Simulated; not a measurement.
Is this InGaP2 structure stable?

It was reached by relaxing an invented guess, and it needn't be the stable form of this composition.

Computed with DFT PBE, scalar-relativistic, plane waves, PAW. Plane waves to 420 eV, an 8×8×6 mesh through Γ for the 4-atom cell and 0.02 eV Gaussian smearing; no spin polarisation.

```xyz
4
Lattice="4.0424 0.0000 0.0000 0.0000 4.0424 0.0000 0.0000 0.0000 5.7663" Properties=species:S:1:pos:R:3 pbc="T T T"
In    0.0000    0.0000    0.0000
Ga    2.0212    2.0212    2.8832
P     0.0000    2.0212    4.2046
P     2.0212    0.0000    1.5617
```

Formation energies are uncorrected and refer to the elements' standard structures at the same level. The references include black phosphorus.

Q: These tests were run: energy against the elements; random kick, then relaxation without symmetry; phonons on a 2×2×1 q mesh. What do they show?

A:

```tsv
test	result
energy against the elements	−0.313 eV/atom
random kick, then relaxation without symmetry	returns
phonons on a 2×2×1 q mesh	no imaginary mode on the mesh, but the interpolation dips to 18i cm⁻¹ between its points
```

It fails none of these tests outright. Whether a mixture of other phases lies lower isn't tested here. Undecided within the accuracy: phonons on a 2×2×1 q mesh.

The reference form of P is held partly by dispersion forces, which this level lacks. The kick test ran on a coarse mesh. The run for the phonons used an 8×8×6 k mesh.

Wall-clock times, where recorded: PBE single point (4 atoms), 3.1 s; PBE cell relaxation (4 atoms), 26 s; PBE phonon run, 14 min. They ran on one thread of Arm Neoverse V2. Launch command: `dft run input.yaml --threads 1 --pin off --max-ram 3072MiB --backend cpu --events-out ev --progress --plain --runs-dir out`. Each time covers all that its run computed. The hosts were shared, and the program was a development build.
